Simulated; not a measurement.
**Two states of NiF2**

```
CELL_PARAMETERS angstrom
4.65782 0.00000 0.00000
0.00000 4.65782 0.00000
0.00000 0.00000 3.06182
ATOMIC_POSITIONS crystal
Ni 0.00000 0.00000 0.00000
Ni 0.50000 0.50000 0.50000
F 0.30400 0.30400 0.00000
F 0.69600 0.69600 0.00000
F 0.80400 0.19600 0.50000
F 0.19600 0.80400 0.50000
```

Level: r2SCAN; 500 eV; 5×5×8 Γ-centred mesh; fermi-dirac occupations (width 0.1 eV); the program, fixed geometry.

State A: Ni1 up, Ni2 up (collinear spin). State B: Ni1 up, Ni2 down (collinear spin).

Compare the two self-consistent states.

State B is lower by 10.6 meV an atom at zero smearing.

```
state  free energy (meV/atom)  largest moment in a small sphere (μB)  net moment (μB/cell)  gap on mesh (eV)  pressure (GPa)  largest force (eV/Å)
    A                    10.6                                   1.74                  4.00              2.49             0.1                  0.06
    B                     0.0                                   1.71                  0.00              3.07            -0.3                  0.09
```

Origin: a known structure type with other elements, at an estimated volume, so it need not be a known compound. Caveats: gaps of Fe, Co and Ni magnets come out low on these datasets; an odd or shifted mesh can miss the band edges, so this level's true gap may be smaller.

Run times: of two timed runs behind this (inputs of 6 atoms), the shorter took 63 s of wall time and the longer 79 s, on one thread (processor not recorded). The program was a development build.
